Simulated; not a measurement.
**K2Se: a single-point run**

Aim: a sound single-point run of K2Se. The structure is shown as the input types it.

Method: density functional or hybrid calculation with the settings of its input, plane waves (as first typed).

1 further run of the same task is left out (it didn't finish).

**1. The starting structure**

It takes space group Fm-3m (No. 225, cubic). The conventional cell has a = 7.681 Å, b = 7.681 Å, c = 7.681 Å, α = 90.00°, β = 90.00°, γ = 90.00°. Se (site symmetry m-3m) has 8 K at 3.33 Å as nearest neighbours. K (site symmetry -43m) is surrounded by 4 Se at 3.33 Å.

As a file:

```
CELL_PARAMETERS angstrom
0.00000 3.84050 3.84050
3.84050 0.00000 3.84050
3.84050 3.84050 0.00000
ATOMIC_POSITIONS crystal
Se 0.00000 0.00000 0.00000
K 0.25000 0.25000 0.25000
K 0.75000 0.75000 0.75000
```

**2. The run**

input.yaml

```yaml
crystal:
  lattice:
    - [0.0, 3.8404984706, 3.8404984706]
    - [3.8404984706, 0.0, 3.8404984706]
    - [3.8404984706, 3.8404984706, 0.0]
  atoms:
    - { symbol: Se, position: [0.0, 0.0, 0.0] }
    - { symbol: K, position: [0.25, 0.25, 0.25] }
    - { symbol: K, position: [0.75, 0.75, 0.75] }
kpoints:
  mp_grid: { grid: [4, 4, 4] }
hamiltonian:
  xc: r2scan
scf:
  occupations: { method: fixed }
  n_extra_bands: 4
  convergence: { dr2_threshold: 1.0e-20 }
  max_iter: 54
output:
  forces: true
  stress: true
  eigenvalues: true
```

Command:

```sh
$ dft run input.yaml --threads 4 --pin off --max-ram 3686MiB --backend cpu --events-out ev --progress --plain --runs-dir out
```

What happens when this is run?

The program finished normally. That alone doesn't make the input a sound one.

In the input, scf.convergence.dr2_threshold is 1.0e-20. The risk: threshold needlessly tight. Once met, so tight a threshold does no harm; it costs cycles.

Run again and compare: delete scf.convergence.dr2_threshold (the default then holds).

Of two timed runs behind this (inputs of 3 atoms), the shorter needed 9.6 s of wall time and the longer 12 s, on 4 threads (processor not recorded). For example: r2SCAN single point, 9.6 s. The program was a development build.
